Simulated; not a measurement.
# Polymorphs of Sr3Cd

The calculation used DFT PBE, scalar-relativistic, plane waves, PAW. All cells share a 420 eV cutoff and Γ-centred k meshes spaced at most about 0.3 Å⁻¹ (about 0.25 or finer for metals, 2π included). No spin polarisation.

The zero of energy is the elements' standard structures at the same level; no fitted shifts are applied.

Temperature and zero-point effects are left out. Only the structures computed here compete, so a lower one can exist. For metals, differences of a few meV/atom aren't resolved.

Invented guesses were relaxed alike, and ends that match in structure were merged. ΔE counts from the first row. Coordination counts all near atoms (those within 1.25 times the shortest distance at each site; a plus sign parts nearer from farther groups). The ends were matched against large subsets of the Crystallography Open Database and the Materials Project, so a missing match doesn't prove that a structure is unreported.

```
#              reached from           type and space group  atoms  Å³/atom    coordination  ΔE (meV/atom)  gap on mesh (eV)  in databases
1          AlF3 type (R-3c)                 R-3c (No. 167)      8     50.8      Sr 2, Cd 6              0              0.00      no match
2        Dy3Al type (Pm-3m)  Cu3Au (L1_2), Pm-3m (No. 221)      4     42.9    Sr 12, Cd 12              9              0.00      no match
3  BiF3 (D0_3) type (Fm-3m)   BiF3 (D0_3), Fm-3m (No. 225)      4     41.8  Sr 8+6, Cd 8+6             29              0.00      no match
```

The lowest: Space group R-3c (No. 167), trigonal, a = 7.931 Å, c = 22.386 Å. Sr is surrounded by 2 Cd at 3.28 Å; Cd has 6 Sr at 3.28 Å. Its energy over the elements is −0.06 eV/atom. Whether it is stable depends on the other phases of the system, which aren't compared here. An observed structure of this formula, if there is one, may be missing.

```
Sr Cd
1.0
     3.96556    2.28952    7.46190
    -3.96556    2.28952    7.46190
     0.00000   -4.57904    7.46190
Sr Cd
6 2
Direct
  0.56965 0.93035 0.25000
  0.25000 0.56965 0.93035
  0.93035 0.25000 0.56965
  0.43035 0.06965 0.75000
  0.75000 0.43035 0.06965
  0.06965 0.75000 0.43035
  0.00000 0.00000 0.00000
  0.50000 0.50000 0.50000
```

The second: Space group Pm-3m (No. 221), cubic, a = 5.558 Å. Sr is surrounded by 4 Cd at 3.93 Å and 8 Sr at 3.93 Å; around Cd lie 12 Sr at 3.93 Å. Counting all near atoms, the first has Sr 2, Cd 6 and the second has Sr 12, Cd 12. Cells relaxed within their symmetry can be saddle points. Some structure types and database cells were kept out of the candidates from the start, so a known form may be missing.
